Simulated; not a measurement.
A relaxed cell of TaAl₂O₅ is given with its symmetry left out. The cell was found from a proposed guess, not taken from experiment.

Computed with DFT PBE, scalar-relativistic, plane waves, PAW. Cutoff 420 eV, Γ-centred mesh, Gaussian smearing, no spin polarisation.

```cif
data_structure
_symmetry_space_group_name_H-M 'P 1'
_symmetry_Int_Tables_number 1
_cell_length_a 5.6605
_cell_length_b 5.6605
_cell_length_c 8.8649
_cell_angle_alpha 96.903
_cell_angle_beta 96.903
_cell_angle_gamma 39.488
_cell_volume 179.14
loop_
_atom_site_label
_atom_site_type_symbol
_atom_site_fract_x
_atom_site_fract_y
_atom_site_fract_z
_atom_site_occupancy
Ta1 Ta 0.04161 0.04161 0.36115 1
Ta2 Ta 0.95839 0.95839 0.63885 1
Al1 Al 0.14098 0.14098 0.03655 1
Al2 Al 0.85902 0.85902 0.96345 1
Al3 Al 0.26360 0.26360 0.73537 1
Al4 Al 0.73640 0.73640 0.26463 1
O1 O 0.69343 0.69343 0.05756 1
O2 O 0.30657 0.30657 0.94244 1
O3 O 0.58866 0.58866 0.35447 1
O4 O 0.13479 0.13479 0.58820 1
O5 O 0.78351 0.78351 0.75291 1
O6 O 0.41134 0.41134 0.64553 1
O7 O 0.86521 0.86521 0.41180 1
O8 O 0.21649 0.21649 0.24709 1
O9 O 0.97548 0.97548 0.13438 1
O10 O 0.02452 0.02452 0.86562 1
```

The zero of energy is the elements' standard structures at the same level (O₂ as a molecule); no fitted shifts are applied.

Question: What space group does it have?

Answer: C2/m (No. 12). Conventional cell: a = 10.655 Å, b = 3.824 Å, c = 8.865 Å, β = 97.3°. Around Ta lie 6 O at 1.98–2.23 Å, 1 Ta at 2.72 Å and 4 Al at 3.02–3.26 Å; around Al on its first site lie 6 O at 1.83–2.06 Å, 6 Al at 2.87–3.14 Å and 1 Ta at 3.19 Å; Al on its second site has 5 O at 1.77–1.93 Å, 2 Al at 2.87 Å, 1 O at 2.93 Å and 2 Ta at 3.02 Å; around O on its first site lie 1 Al at 1.83 Å and 3 Al at 1.99–2.05 Å; 4 more sites not described.

Question: How far does it lie from the elements in energy?

Answer: −2.739 eV/atom. Whether it is stable depends on the other phases of the system, which aren't compared here.

Question: Is it a metal?

Answer: No, the gap on the 10×10×4 mesh is 0.36 eV.

The last run used a 10×10×4 mesh (in the run's order of axes) for its 16-atom cell and Gaussian smearing of 0.02 eV. These runs have no spin–orbit coupling, which can matter for Ta. Kohn–Sham gaps at this level usually fall short of measured ones. Small gaps are read on the mesh alone, and bands can cross between its points. A later test with randomly moved atoms came back to the same energy, though modes that don't fit the test's cell weren't probed.

Time and hardware: of two of the runs behind this (PBE cell relaxation; inputs of 16 atoms), the shorter took 2.3 min of wall time and the longer 13 min, on one thread of Intel Xeon Platinum 8259CL (Skylake/Cascade Lake). Launch command: `dft run input.yaml --threads 1 --pin off --max-ram 2560MiB --backend cpu --events-out ev --progress --plain --runs-dir out`. The hosts were shared, so the times are rough. The program was a development build.
